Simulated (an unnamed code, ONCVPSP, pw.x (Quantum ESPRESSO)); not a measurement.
**From atom to crystal: ONCV potential for carbon (C)**

* Element: carbon (C)
* Generator: ONCVPSP 4.0.1.1 (patched build)
* Type: optimised norm-conserving Vanderbilt (ONCV)
* Functional: PBE
* Relativity: scalar-relativistic
* Frozen core: [He]
* Valence charge: 4
* Reference configuration: 2s1.5 2p2.5
* Partial waves: 2s: rc 1.05 bohr, ncon 4, nbas 9, qcut 7 1/bohr, 2 projectors, debl 3.5 Ha; 2p: rc 2.45 bohr, ncon 5, nbas 8, qcut 6.6 1/bohr, 2 projectors, debl 3.2 Ha
* Local potential: polynomial inside 0.90 bohr (lpopt 5, dvloc0 0 Ha)
* Core correction: none

Crystal test: fcc C in pw.x 7.5, no spin, 18³ k-points, Fermi–Dirac smearing 0.01 Ry, cutoffs 65/260 Ry. The reference is all-electron LAPW (unnamed code) with the same functional, mesh and smearing; V0 and B0 come from Birch–Murnaghan fits to the pressures at five volumes. Errors are pseudo minus all-electron; Δ is the rms difference of the E(V) curves that follow from these fits, minima aligned, over ±6 % about the mean V0. Mesh and smearing are coarse, so the numbers serve the comparison and aren't converged zero-temperature values; the lattice is a test structure that the element need not adopt.

All-electron: a0 = 3.083 Å (V0 = 7.33 Å³/atom), B0 = 151.8 GPa.

Task: How far does the potential miss the all-electron equation of state?

Result: mean pressure error (GPa): +0.41; a0 (Å): 3.086; a0 error (%): +0.09; B0 error (%): -3.0; Δ (meV/atom): 0.6. The largest radius (2.45 bohr) exceeds half the bond length (2.07 bohr), so the spheres overlap, which is one possible source of error among others.

```tsv
V (Å³/atom)	P all-electron (GPa)	P pseudo (GPa)
7.083	5.44	5.69
7.270	1.19	1.54
7.456	-2.58	-2.15
7.642	-5.94	-5.45
7.829	-8.92	-8.38
```

Task: At the middle volume, how do free energy and pressure move when the wave cutoff is lowered (ecutrho kept at four times it)?

Result:

```csv
cutoff (Ry),shift of F (meV/atom),shift of P (GPa)
29,+314.0,-22.07
39,+51.8,-5.81
52,+2.1,-0.50
```

The run at the middle volume (195 k-points, 5 iterations) took about 14 s on one core of a shared host (Neoverse-N1, 64 threads, 124 GiB, load 57).
